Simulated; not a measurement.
The system is TaN.

```
CELL_PARAMETERS angstrom
3.39912 0.00000 0.00000
0.00000 3.39912 0.00000
0.00000 0.00000 4.97696
ATOMIC_POSITIONS crystal
Ta 0.00000 0.00000 0.00000
Ta 0.50000 0.50000 0.00000
N 0.50000 0.00000 0.26700
N 0.00000 0.50000 0.73300
```

The cell was built by a generator and needn't be a form met in nature.

| Item | Value |
| --- | --- |
| Program | unnamed code |
| Task | single point |
| Functional | PBE |
| Potentials or basis | built-in PAW |
| Cutoff | 420 eV (not typed: the program's choice for these potentials) |
| k mesh | 8 × 8 × 6 |
| Occupations | fermi-dirac, width 0.05 eV |
| Spin | no spin polarisation |

On this cell: pressure 37.8 GPa; largest force 2.684 eV/Å; band gap on the k mesh none (metal or under the smearing width).

The same run follows on a disturbed copy (atoms moved at random, drawn with an rms of 0.05 Å):

```
CELL_PARAMETERS angstrom
3.39912 0.00000 0.00000
0.00000 3.39912 0.00000
0.00000 0.00000 4.97696
ATOMIC_POSITIONS crystal
Ta 0.99817 0.00088 0.99575
Ta 0.49967 0.50684 0.00167
N 0.50514 0.99634 0.26761
N 0.99797 0.50032 0.72550
```

What does the disturbed cell give?

The energy (extrapolated to zero smearing) moves by +31.1 meV/atom; pressure 35.8 GPa; largest force 2.973 eV/Å; band gap on the k mesh none (metal or under the smearing width).

Forces in eV/Å, atoms in the order of the input:
```
Ta   0.353  0.781 -0.439
Ta  -0.210 -1.089  0.230
N   -0.202  0.281 -2.763
N    0.059  0.027  2.973
```

Stress tensor (GPa, compression positive):
```
 63.94   0.07  -0.95
  0.07  63.74   0.84
 -0.95   0.84 -20.38
```

Caveats: the pressure on the cell as given is tens of GPa (some runs); forces of over 1 eV/Å show positions far from the minimum, so gaps and moduli don't describe the material at rest (some runs).

Time and hardware: of two timed runs behind this (PBE single point; inputs of 4 atoms), the shorter took 2.5 s of wall time and the longer 12 s, on one thread of Intel Xeon at 2.3 GHz. Launch command: `dft run input.yaml --threads 1 --pin off --max-ram 3584MiB --backend cpu --events-out ev --progress --plain --runs-dir out`. The hosts were shared with other jobs. The program was a development build.
